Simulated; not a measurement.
A crystal relaxed with r2SCAN in a PAW code has space group R3m:H (No. 160) and a = 3.354 Å, c = 16.571 Å.

| atom | site | x | y | z |
| --- | --- | --- | --- | --- |
| Xx | 3a | 0.0000 | 0.0000 | 0.0010 |
| In | 3a | 0.3333 | 0.6667 | 0.1672 |
| N | 3a | 0.3333 | 0.6667 | 0.2983 |
| N | 3a | 0.0000 | 0.0000 | 0.1169 |

r2SCAN gives a direct gap of 0.53 eV at Γ. HSE06 gives a direct gap of 1.25 eV at Γ. Meshes: r2SCAN 8×8×8, HSE06 6×6×6. r2SCAN's ε∞ is 7.4 along x and y, 7.3 along z.

Question: Which element is Xx?
A. Ga
B. Al
C. Tl
D. B

Answer: A. Xx is Ga: InGaN2 as one 4-atom ordering (R3m) on the zincblende lattice. Ga is surrounded by 4 N at 1.92–2.03 Å; In is surrounded by 4 N at 2.11–2.17 Å; N is surrounded by 3 Ga at 2.03 Å and 1 In at 2.17 Å; N is surrounded by 1 Ga at 1.92 Å and 3 In at 2.11 Å.

These are computed values for a spin-unpolarised cell that may be hypothetical; none is a measurement.

No spin-orbit coupling is included; it can move band edges with weight on the heavy atoms by tenths of an eV.

Time and hardware: 7 timed runs behind this (inputs of 4 atoms) needed 4.6 s to 5.9 min of wall time each (median 37 s), on 2 threads of AMD EPYC 7R43 (Zen 3). The hosts were shared with other jobs. The program was a development build.
